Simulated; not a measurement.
Method: DFT PBE, scalar-relativistic, plane waves, PAW. All cells share a 420 eV cutoff and Γ-centred k meshes spaced at most about 0.3 Å⁻¹ (about 0.25 or finer for metals, 2π included). No spin polarisation.

Each guess is relaxed in cell and atoms at zero pressure, on a coarse mesh first where it starts far from rest and then on a converged one. The steps can't lower the symmetry of the start, but it can rise. Energies are static (0 K, no zero-point motion).

Two unrelaxed guesses for NaBe2:

A.

```yaml
crystal:
  lattice:
    - [3.12930, 0.00000, 0.00000]
    - [-1.56465, 2.71005, 0.00000]
    - [0.00000, 0.00000, 3.47546]
  atoms:
    - { symbol: Na, position: [0.00000, 0.00000, 0.00000] }
    - { symbol: Be, position: [0.33333, 0.66667, 0.50000] }
    - { symbol: Be, position: [0.66667, 0.33333, 0.50000] }
```

B.

```yaml
crystal:
  lattice:
    - [2.72173, 0.00000, 0.00000]
    - [-1.36087, 2.35709, 0.00000]
    - [0.00000, 0.00000, 4.86897]
  atoms:
    - { symbol: Na, position: [0.00000, 0.00000, 0.00000] }
    - { symbol: Be, position: [0.33333, 0.66667, 0.25000] }
    - { symbol: Be, position: [0.66667, 0.33333, 0.75000] }
```

Problem. Which guess leads to the lower structure, and by how much?

Solution. B ends lower, by 172 meV/atom. A: P6/mmm at 9.8 Å³/atom → P6/mmm (AlB2 type) at 17.3 Å³/atom; B: P-3m1 at 10.4 Å³/atom → P-3m1 at 12.8 Å³/atom. Counting all near atoms (those within 1.25 times the shortest distance at each site; a plus sign parts nearer from farther groups), the end of A has Na 12, Be 3 and the end of B has Na 6+6, Be 3+6. End of A. Conventional cell: a = 3.815 Å, c = 4.128 Å. Na is surrounded by 12 Be at 3.02 Å; Be has 3 Be at 2.20 Å and 6 Na at 3.02 Å. End of B. Conventional cell: a = 2.542 Å, c = 6.890 Å. Na is surrounded by 6 Na at 2.54 Å and 6 Be at 2.98 Å; Be is surrounded by 3 Be at 2.25 Å, 6 Be at 2.54 Å and 3 Na at 2.98 Å.

Ends held by symmetry can be saddle points. Neither end is the lowest form computed: that has space group Cmcm (No. 63) and lies 0.39 eV/atom below the better end. Even the lowest of the cells shown lies +0.67 eV/atom against the elements. Some candidate types were left out of the draw beforehand, so a known form may be missing.
